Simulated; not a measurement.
**Eu on a Hg site + Hg on an Eu site in EuHg2, calculated**

All numbers are calculated (PBEsol, collinear spin, no spin-orbit coupling; PAW set soft_2, 420 eV, k-mesh 3×3×3), not measured.

The relaxed host crystal (no gap at this level of theory):

```cif
data_structure
_symmetry_space_group_name_H-M 'P 1'
_symmetry_Int_Tables_number 1
_cell_length_a 4.9523
_cell_length_b 4.9523
_cell_length_c 3.5306
_cell_angle_alpha 90.000
_cell_angle_beta 90.000
_cell_angle_gamma 120.000
_cell_volume 74.99
loop_
_atom_site_label
_atom_site_type_symbol
_atom_site_fract_x
_atom_site_fract_y
_atom_site_fract_z
_atom_site_occupancy
Eu1 Eu 0.00000 0.00000 0.00000 1
Hg1 Hg 0.33333 0.66667 0.50000 1
Hg2 Hg 0.66667 0.33333 0.50000 1
```

Supercell of 18 atoms, rows of the matrix [[2,1,0],[1,2,0],[1,1,2]] times the cell vectors; Eu on a Hg site at (0.333, 0.667, 0.500); Hg on an Eu site at (-1.000, 0.000, 0.000) in fractions of the cell above. Atoms are relaxed at the host's cell, from a start shaken by 0.03 Å near the defect.

The largest move of an atom from its ideal place is 1.4 Å, so the cell rearranged and didn't merely relax: around the ideal place of the first change lie Eu 1.31 Å, Hg 2.50 Å, Hg 2.82 Å, Hg 2.82 Å, Eu 3.25 Å, Eu 3.36 Å, against Hg 2.86 Å, Hg 2.86 Å, Hg 2.86 Å, Eu 3.36 Å, Eu 3.36 Å, Eu 3.36 Å in the perfect crystal.

| charge | moment of the cell (μB) | gap of the cell on the mesh (eV) |
| --- | --- | --- |
| 0 | 42.69 | 0.00 |

At charge 0 the unpaired electrons sit on atoms with moments (μB): 6 Eu of 6.75 to 6.81.

No formation energy is given, since most atoms moved, by that rearrangement or by a distortion of the host itself.

Relaxed cell at charge 0:

```
EuHg2 Eu_Hg+Hg_Eu charge 0
1.0
     7.4284    4.2888    0.0000
     0.0000    8.5776    0.0000
     2.4761    4.2888    7.0613
Hg Eu
12 6
Direct
  0.4101 0.2946 0.0205
  0.2549 0.5704 0.2289
  0.1089 0.4520 0.6463
  0.5579 0.9107 0.2944
  0.4010 0.7413 0.7763
  0.7497 0.0903 0.7386
  0.2149 0.8962 0.2927
  0.6188 0.2597 0.2527
  0.3890 0.0946 0.7651
  0.8907 0.5672 0.2939
  0.7525 0.4152 0.7777
  0.0712 0.7291 0.7709
  0.6226 0.7107 0.0154
  0.4973 0.4883 0.5383
  0.9806 0.9666 0.0100
  0.8047 0.8486 0.5175
  0.1606 0.1588 0.4944
  0.0212 0.3098 0.0737
```

Caveats: 4f shell without a U, which puts 4f levels too near the Fermi level; open f or d shells may hold a state above the lowest; most atoms moved far, the host may distort by itself; small supercell, so energies and levels can be off by tenths of an eV; one random start near the defect, so other minima are possible; the structure is a trial one, which the measured volume doesn't suit well.

Wall times, where recorded: PBEsol cell relaxation (2 runs, 3 atoms), 14 s each; PBEsol single point (18 atoms), 16 s; PBEsol relaxation (18 atoms), 9.3 min. They ran on 8 threads of Intel Xeon 6975P-C (Granite Rapids). Launch command: `dft run input.yaml --threads 8 --pin off --max-ram 14336MiB --backend cpu --events-out ev --progress --plain --runs-dir out`. This isn't a like-for-like benchmark. The machines were shared, so the times are rough. The program was a development build.
